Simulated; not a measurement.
Theory: DFT PBE, scalar-relativistic, plane waves, PAW. Settings: cutoff 420 eV, Γ-centred meshes spaced at most about 0.3 Å⁻¹, and about 0.25 Å⁻¹ or finer for metals (2π included), Gaussian smearing. Spin is collinear in cells that carry moments; the others ran without spin or lost their moments.

These are static total energies at zero pressure.

**Question.** Order these relaxed structures of Si3Mo by energy, lowest first, with the energy over the lowest of them.
A.
(no moments)
```xyz
4
Lattice="4.1900 0.0000 0.0000 0.0000 4.1900 0.0000 0.0000 0.0000 3.1840" Properties=species:S:1:pos:R:3 pbc="T T T"
Si    2.0950    2.0950    0.0000
Si    2.0950    0.0000    1.5920
Si    0.0000    2.0950    1.5920
Mo    0.0000    0.0000    0.0000
```

B.
(parallel moments up to 0.5 μB)
```xyz
4
Lattice="-2.5592 2.5592 2.5592 2.5592 -2.5592 2.5592 2.5592 2.5592 -2.5592" Properties=species:S:1:pos:R:3 pbc="T T T"
Si    2.5592    0.0000    0.0000
Si    0.0000    2.5592    0.0000
Si    0.0000    0.0000    2.5592
Mo    0.0000    0.0000    0.0000
```

C.
(no moments)
```xyz
4
Lattice="2.5484 0.0000 0.0000 0.0000 2.5484 0.0000 0.0000 0.0000 10.1282" Properties=species:S:1:pos:R:3 pbc="T T T"
Si    0.0000    0.0000    2.5623
Si    0.0000    0.0000    5.0641
Si    0.0000    0.0000    7.5660
Mo    0.0000    0.0000    0.0000
```

D.
(no moments)
```xyz
4
Lattice="-1.8816 1.8816 3.9014 1.8816 -1.8816 3.9014 1.8816 1.8816 -3.9014" Properties=species:S:1:pos:R:3 pbc="T T T"
Si    0.0000    0.0000    3.9014
Si    1.8816    0.0000    1.9507
Si    0.0000    1.8816    1.9507
Mo    0.0000    0.0000    0.0000
```

**Answer.** A (0 meV/atom), D (17 meV/atom), C (306 meV/atom), B (445 meV/atom). Forms: A P4/mmm; D TiAl3 (D0_22) type, I4/mmm; C P4/mmm; B Im-3m. Counting Si atoms around Mo (those within 1.25 times the shortest such distance or 1.15 times the sum of covalent radii; a plus sign parts nearer from farther groups): A has Mo 8+4; D has Mo 12; C has Mo 2; B has Mo 6. C holds Si–Si nets (shortest 2.50 Å) (bonds between like non-metal atoms; other contacts aren't counted). All come from invented guesses. The lowest form computed isn't among them: it has space group Cmc2_1 (No. 36), 14.4 Å³/atom and lies 300 meV/atom below the best shown. Even the lowest of the cells shown lies +0.23 eV/atom against the elements.

For metals, differences of a few meV/atom aren't resolved. Another magnetic order may lie lower. Cells relaxed within their symmetry can be saddle points. Some structure types and database cells were kept out of the candidates from the start, so a known form may be missing.
